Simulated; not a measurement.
# TiW2C3 and its competing phases

Method: DFT PBE, scalar-relativistic, plane waves, PAW. All cells share a 420 eV cutoff and Γ-centred k meshes spaced at most about 0.3 Å⁻¹ (about 0.25 or finer for metals, 2π included). No spin polarisation.

The zero of energy is the elements' standard structures at the same level; no fitted shifts are applied.

All energies are static (0 K, no zero-point motion). Spin–orbit coupling, which can matter for W, is left out. The reference form of C is held partly by dispersion forces, which this level lacks.

The competitors are the elements and 7 reference phases of this chemical system (from databases or known types: Ti2C, Ti3C2, Ti8C5, TiC, TiW, W2C, WC), relaxed at the same level; other known phases may be missing.

The candidate was reached from: Ti and W ordered on rock salt sites.

```cif
data_structure
_symmetry_space_group_name_H-M 'P-3m1'
_symmetry_Int_Tables_number 164
_cell_length_a 3.0674
_cell_length_b 3.0674
_cell_length_c 7.6217
_cell_angle_alpha 90.000
_cell_angle_beta 90.000
_cell_angle_gamma 120.000
_cell_volume 62.11
loop_
_atom_site_label
_atom_site_type_symbol
_atom_site_symmetry_multiplicity
_atom_site_Wyckoff_symbol
_atom_site_fract_x
_atom_site_fract_y
_atom_site_fract_z
_atom_site_occupancy
Ti1 Ti 1 a 0.00000 0.00000 0.00000 1
W1 W 2 d 0.33333 0.66667 0.32924 1
C1 C 2 d 0.33333 0.66667 0.83496 1
C2 C 1 b 0.00000 0.00000 0.50000 1
```

The lowest competing mixture at this composition:

```json
{"phase": "TiC", "space group": "Fm-3m (No. 225)", "source": "textbook type", "share of atoms": "0.3333", "ΔE_f (eV/atom)": "-0.831"}
{"phase": "WC", "space group": "P-6m2 (No. 187)", "source": "Materials Project", "share of atoms": "0.6667", "ΔE_f (eV/atom)": "-0.145"}
```

Question: What are the hull's energy here, the candidate's formation energy and its margin?

Answer: The hull lies at -0.374 eV/atom, the weighted sum of the last column. The candidate has -0.177 eV/atom, which is 197 meV/atom above it (196 meV/atom from unrounded values). The candidate matches no cell in the subsets of the Crystallography Open Database and the Materials Project at hand. It is metastable at best. Whether it is a true minimum wasn't tested by phonons.
